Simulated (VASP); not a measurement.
**VASP run on HgAsOs**

System: HgAsOs (fluorite prototype, strained and with displaced atoms), 3 atoms in the cell.

VASP input. INCAR
```
ISMEAR = -1
SIGMA = 0.15
ISIF = 2
LSORBIT = .TRUE.
MAGMOM = 0 0 0  0 0 0  0 0 0
LMAXMIX = 4
ISYM = -1
NBANDS = 54
LASPH = .TRUE.
NELM = 200
LREAL = .FALSE.
EDIFF = 1E-8
ALGO = Normal
GGA_COMPAT = .FALSE.
PREC = Accurate
ENCUT = 303.2
ISTART = 1
ICHARG = 0
NELMIN = 4
```

KPOINTS
```
mesh
0
Gamma
2 2 2
0.5 0.5 0.5
```

POSCAR
```
HgAsOs
1.0
    -3.211454    0.097624    3.498043
    -0.074517    3.485678    3.521150
    -3.231095    3.482212    0.077983
Os Hg As
1 1 1
Direct
  0.021707 0.713153 0.784228
  0.171175 0.005426 0.003827
  0.664517 0.500235 0.512010
```

Potentials (PBE.64), in the order of POSCAR: Os_pv Hg As

The WAVECAR comes from an earlier, cheaper step on the same cell.

Results

```json
{
  "Pressure": "-11.81 GPa",
  "Free energy TOTEN": "-14.5079 eV",
  "Energy (σ→0)": "-14.3979 eV",
  "Smearing term TS": "73.3 meV/atom",
  "Gap on the mesh": "none (metallic)",
  "Valence electrons": "31",
  "Irreducible k-points": "8"
}
```

| atom | Fx (eV/Å) | Fy (eV/Å) | Fz (eV/Å) |
| --- | --- | --- | --- |
| Os1 | 0.656 | -0.084 | 0.401 |
| Hg2 | -0.392 | 0.410 | 0.250 |
| As3 | -0.264 | -0.326 | -0.650 |

Stress in kB (compression positive), XX YY ZZ XY YZ ZX:
```
-78.31  -144.03  -132.05  -24.58  55.21  -8.96
```

VASP prints the stress at a fixed plane-wave basis, so it holds the Pulay stress of this cutoff.

The k-mesh is coarse, so these values belong to this mesh and can lie far from the converged ones. The elements were drawn onto a prototype; most such cells aren't known phases.

Run time: the VASP run behind this (3 atoms in its input) took 27 s of wall time on one MPI rank (processor not recorded). Launch command: `vasp_ncl`. The host was shared with other jobs.
